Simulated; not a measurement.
Level of theory: DFT PBE, scalar-relativistic, plane waves, PAW. Settings: cutoff 420 eV, Γ-centred meshes spaced at most about 0.3 Å⁻¹, and about 0.25 Å⁻¹ or finer for metals (2π included), Gaussian smearing. No spin polarisation.

Temperature and zero-point effects are left out.

Question: Which of these relaxed structures of Zr2Ti3C5 is the lowest in energy?
1.

```cif
data_structure
_symmetry_space_group_name_H-M 'R-3m:H'
_symmetry_Int_Tables_number 166
_cell_length_a 3.1838
_cell_length_b 3.1838
_cell_length_c 38.7604
_cell_angle_alpha 90.000
_cell_angle_beta 90.000
_cell_angle_gamma 120.000
_cell_volume 340.26
loop_
_atom_site_label
_atom_site_type_symbol
_atom_site_symmetry_multiplicity
_atom_site_Wyckoff_symbol
_atom_site_fract_x
_atom_site_fract_y
_atom_site_fract_z
_atom_site_occupancy
Zr1 Zr 6 c 0.33333 0.66667 0.86925 1
Ti1 Ti 6 c 0.66667 0.33333 0.72986 1
Ti2 Ti 3 a 0.00000 0.00000 0.00000 1
C1 C 6 c 0.00000 0.00000 0.69827 1
C2 C 6 c 0.00000 0.00000 0.90521 1
C3 C 3 b 0.66667 0.33333 0.83333 1
```

2.

```cif
data_structure
_symmetry_space_group_name_H-M 'I4/mmm'
_symmetry_Int_Tables_number 139
_cell_length_a 3.1956
_cell_length_b 3.1956
_cell_length_c 22.3952
_cell_angle_alpha 90.000
_cell_angle_beta 90.000
_cell_angle_gamma 90.000
_cell_volume 228.70
loop_
_atom_site_label
_atom_site_type_symbol
_atom_site_symmetry_multiplicity
_atom_site_Wyckoff_symbol
_atom_site_fract_x
_atom_site_fract_y
_atom_site_fract_z
_atom_site_occupancy
Zr1 Zr 4 e 0.00000 0.00000 0.19615 1
Ti1 Ti 4 e 0.50000 0.50000 0.09466 1
Ti2 Ti 2 a 0.00000 0.00000 0.00000 1
C1 C 4 e 0.50000 0.50000 0.19555 1
C2 C 4 e 0.50000 0.50000 0.40566 1
C3 C 2 b 0.50000 0.50000 0.00000 1
```

Answer: 1. The other, cell 2, lies 14 meV/atom higher. Forms: cell 1 R-3m; cell 2 I4/mmm. Counting C atoms around Ti and Zr (those within 1.25 times the shortest such distance or 1.15 times the sum of covalent radii, 1.27 where that leaves under three): cell 1 has Zr 6, Ti 6; cell 2 has Zr 6, Ti 6. Both come from invented guesses. Shaken at random and relaxed again, cell 1 came back. Shaken at random and relaxed again, cell 2 came back.

For metals, differences of a few meV/atom aren't resolved. Cells without such a test can be saddle points. Some candidate types were left out of the draw beforehand, so a known form may be missing.
